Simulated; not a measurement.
The cell is GeSi as a honeycomb monolayer; cell and atoms were relaxed with r2SCAN. The sheet's in-plane cell has a = 3.910 Å, b = 3.910 Å (γ = 120.0°), and its outermost atoms lie 0.51 Å apart along the normal. Around Ge lie 3 Si at 2.31 Å; around Si lie 3 Ge at 2.31 Å.

The questions ask for values computed with a plane-wave code on this geometry. (Calculated; non-magnetic; the phase may be known or hypothetical.)

Q: What gap does r2SCAN give, and where are the band edges?

A: r2SCAN gives a direct gap of 0.04 eV at K. (This is within a few times the smearing of 0.02 eV, so the filling near the edges can be smeared.)

Q: Estimate the gap with PBE on 12×12×1.

A: The PBE gap is direct at K: 0.01 eV. (With 0.02 eV of smearing so small a gap leaves both edges partly filled, and it could close between the points sampled.) The gap differs by -0.03 eV from r2SCAN's.

Q: What does PBE+SOC give for the gap (12×12×1 mesh)?

A: With PBE+SOC the gap is 0.01 eV and direct, at K. (This is within a few times the smearing of 0.02 eV, so the filling near the edges can be smeared.) Spin-orbit coupling itself accounts for 0.00 eV. The gap differs by -0.03 eV from r2SCAN's.

Q: How does the gap change from r2SCAN to HSE06+SOC (6×6×1)?

A: The HSE06+SOC gap is direct at K: 0.03 eV. (This is within a few times the smearing of 0.02 eV, so the filling near the edges can be smeared.) Spin-orbit coupling itself accounts for +0.02 eV. The gap differs by -0.01 eV from r2SCAN's.

Q: Estimate the gap with PBE0 on 6×6×1.

A: With PBE0 the gap is 0.49 eV and direct, at K. The gap differs by +0.45 eV from r2SCAN's.

Q: What do these levels agree on?

A: Among these functionals the gap stays direct.

Only the levels marked +SOC include spin-orbit coupling.

The meshes of the hybrids are coarse, so their gaps aren't converged to the digits shown.

Gaps under 0.1 eV (LDA, PBE, PBE+SOC, r2SCAN, HSE06, HSE06+SOC) can't be told from a closed one: the bands may be in normal order or already inverted, which a gap's size doesn't show.

Cost: 9 timed runs behind this (inputs of 2 atoms) needed 4 to 63 s of wall time each (median 17 s), on 2 threads of AMD EPYC 7R13 (Zen 3), plus one NVIDIA H100 GPU for 6 of the runs. Of these: LDA single point, 4 s on 2 threads; PBE band structure, 5.3 s on 2 threads; r2SCAN single point, 9.7 s on 2 threads; r2SCAN relaxation, 17 s on one NVIDIA H100 GPU, with 2 threads; HSE06 single point, 61 s on one NVIDIA H100 GPU, with 2 threads; PBE0 single point, 63 s on one NVIDIA H100 GPU, with 2 threads. This isn't a like-for-like benchmark. The hosts were shared, and the program was a development build.
